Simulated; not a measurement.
## Be3W3Au: from a trial structure to a relaxed crystal

Computed with DFT PBE, scalar-relativistic, plane waves, PAW. Cutoff 420 eV, Γ-centred k mesh, Gaussian smearing, no spin polarisation in the final step.

Be3W3Au was placed on the sites of a reported Ca3PCl3 cell (Pm-3m, No. 221), with Au in place of P, Be in place of Ca, W in place of Cl, at a guessed volume.

```yaml
crystal:
  lattice:
    - [4.54950, 0.00000, 0.00000]
    - [0.00000, 4.54950, 0.00000]
    - [0.00000, 0.00000, 4.54950]
  atoms:
    - { symbol: Be, position: [0.50000, 0.00000, 0.00000] }
    - { symbol: Be, position: [0.00000, 0.50000, 0.00000] }
    - { symbol: Be, position: [0.00000, 0.00000, 0.50000] }
    - { symbol: W, position: [0.00000, 0.50000, 0.50000] }
    - { symbol: W, position: [0.50000, 0.00000, 0.50000] }
    - { symbol: W, position: [0.50000, 0.50000, 0.00000] }
    - { symbol: Au, position: [0.00000, 0.00000, 0.00000] }
```

Cell and atoms relax at zero pressure; the relaxation can't lower the symmetry of the start.

The zero of energy is the elements' standard structures at the same level; no fitted shifts are applied.

What does it relax into?

It keeps Pm-3m (No. 221). Conventional cell: a = 4.575 Å. Be is coordinated by 2 Au at 2.29 Å and 4 W at 2.29 Å; around W lie 4 Be at 2.29 Å; around Au lie 6 Be at 2.29 Å.

```xyz
7
Lattice="4.5745 0.0000 0.0000 0.0000 4.5745 0.0000 0.0000 0.0000 4.5745" Properties=species:S:1:pos:R:3 pbc="T T T"
Be    2.2873    0.0000    0.0000
Be    0.0000    2.2873    0.0000
Be    0.0000    0.0000    2.2873
W     0.0000    2.2873    2.2873
W     2.2873    0.0000    2.2873
W     2.2873    2.2873    0.0000
Au    0.0000    0.0000    0.0000
```

What are its volume, energy, density and gap?

The volume per atom is 13.68 Å³, the density is 13.45 g/cm³ and the energy over the elements is 0.96 eV/atom. The gap on the 8×8×8 mesh is 0 eV (a metal).

The final run used a 8×8×8 mesh on its 7-atom cell and 0.10 eV smearing. The k mesh leaves about 4 meV/atom of noise in metals. Spin–orbit coupling is left out. Symmetry constrained the relaxation, so the result can be a saddle point. The steps took about 30 core-seconds in all.

Cost: 2 runs of about 0.55 core-minutes in all, on Intel Xeon Platinum 8259CL (Skylake/Cascade Lake) (shared hosts).